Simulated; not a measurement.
Below is a relaxed structure of BiO. The cell was found from a proposed guess, not taken from experiment.

Computed with an electronic-structure code, DFT PBE, scalar-relativistic, plane waves, PAW. Cutoff 420 eV, Γ-centred mesh, Gaussian smearing, no spin polarisation.

```xyz
8
Lattice="3.3773 0.0000 0.0000 0.0000 12.0700 0.0000 0.0000 0.0000 3.8911" Properties=species:S:1:pos:R:3 pbc="T T T"
Bi    0.8359    7.6168    1.9456
Bi    2.5245   10.4882    0.0000
Bi    0.8528    1.5818    0.0000
Bi    2.5414    4.4532    1.9456
O     1.3933    9.9840    1.9456
O     3.0819    8.1210    0.0000
O     0.2953    3.9490    0.0000
O     1.9840    2.0860    1.9456
```

Formation energies are uncorrected and refer to the elements' standard structures at the same level (O₂ as a molecule).

Question: Find its symmetry and describe it.

Answer: Pnnm (No. 58). Conventional cell: a = 3.377 Å, b = 12.070 Å, c = 3.891 Å. Bi is surrounded by 3 O at 2.31–2.43 Å; O has 3 Bi at 2.31–2.43 Å.

Question: What is its formation energy per atom?

Answer: −0.65 eV/atom.

Question: Is it a metal?

Answer: Yes, bands cross the Fermi level on the 10×4×8 mesh.

The last run used a 10×4×8 mesh (in the run's order of axes) for its 8-atom cell and Gaussian smearing of 0.10 eV. Spin–orbit coupling, which can matter for Bi, is left out. A structure relaxed within its symmetry needn't be a true minimum. Another cell of the same search, in P-3m1, lies 114 meV/atom lower, so this cell isn't the stable form at this level.

Time and hardware: 3 of the runs behind this (PBE cell relaxation; inputs of 8 to 12 atoms) needed 3.1 to 17 min of wall time each, on one thread of Arm Neoverse V1. Launch command: `dft run input.yaml --threads 1 --pin off --max-ram 2560MiB --backend cpu --events-out ev --progress --plain --runs-dir out`. The hosts were shared, and the program was a development build.
